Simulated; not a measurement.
A 10-atom cell of AlBO₃ built on β-Ga2O3 (relaxed group Cm), relaxed with r2SCAN. The symmetry is Cm (No. 8, monoclinic); a = 10.348 Å, b = 2.805 Å, c = 6.759 Å, β = 119.9° in the conventional setting, 8.50 Å³ an atom. Around Al lie 4 O at 1.70–1.81 Å; around B lie 4 O at 1.34–1.68 Å; around Al lie 5 O at 1.72–1.96 Å; around B lie 4 O at 1.45–1.62 Å; around O lie 2 B at 1.62 Å and 1 Al at 1.81 Å; around O lie 1 B at 1.47 Å and 2 Al at 1.79 Å; around O lie 1 B at 1.34 Å and 1 Al at 1.72 Å; around O lie 1 B at 1.45 Å and 2 Al at 1.79–1.96 Å (further sites aren't listed).

The questions ask for values computed with a PAW code on this geometry. The cell comes from a prototype generator: it can be a known phase or a hypothetical one. Spin polarisation is off.

Given (10×10×4 mesh): The PBE gap is indirect, 4.43 eV (M₂ to Γ), below the direct gap of 4.44 eV at Γ. Least and direct gap differ so little that the kind isn't settled.

**Question.** Estimate the gap with r2SCAN on 10×10×4.

**Answer.** With r2SCAN the valence top lies at M₂ and the conduction bottom at Γ, 5.06 eV higher; the smallest vertical gap, at Γ, is 5.07 eV. Least and direct gap differ so little that the kind isn't settled. The gap differs by +0.63 eV from PBE's.

**Question.** Estimate the gap with HSE06 on 6×6×4.

**Answer.** HSE06 gives an indirect gap of 6.16 eV, from M₂ to Γ; the least direct gap is 6.17 eV at Γ. Least and direct gap differ so little that the kind isn't settled. The gap differs by +1.73 eV from PBE's.

**Question.** How does the gap change from PBE to PBE0 (6×6×4)?

**Answer.** With PBE0 the valence top lies at M₂ and the conduction bottom at Γ, 6.916 eV higher; the smallest vertical gap, at Γ, is 6.925 eV. Least and direct gap differ so little that the kind isn't settled. The gap differs by +2.49 eV from PBE's.

**Question.** What are ε∞ and the Born charges with r2SCAN?

**Answer.** The clamped-ion dielectric constant comes out as a tensor with principal values 2.95, 3.07, 3.11. Born charges, averaged over directions: Al +2.69 to +2.99, B +2.62 to +2.73, O -1.89 to -1.74 e.

Timing: 7 timed runs behind this (inputs of 10 atoms) needed 12 s to 4.3 min of wall time each (median 2.8 min), on 4 threads of Arm Neoverse V2. Among them: PBE band structure, 12 s; r2SCAN single point, 22 s; r2SCAN relaxation, 85 s; PBE0 single point, 2.8 min; HSE06 single point, 2.9 min; PBE relaxation, 3.2 min. Launch command: `dft run input.yaml --threads 4 --pin off --max-ram 6451MiB --backend cpu --events-out ev --progress --plain --runs-dir out`. This isn't a like-for-like benchmark. The hosts were shared, and the program was a development build.
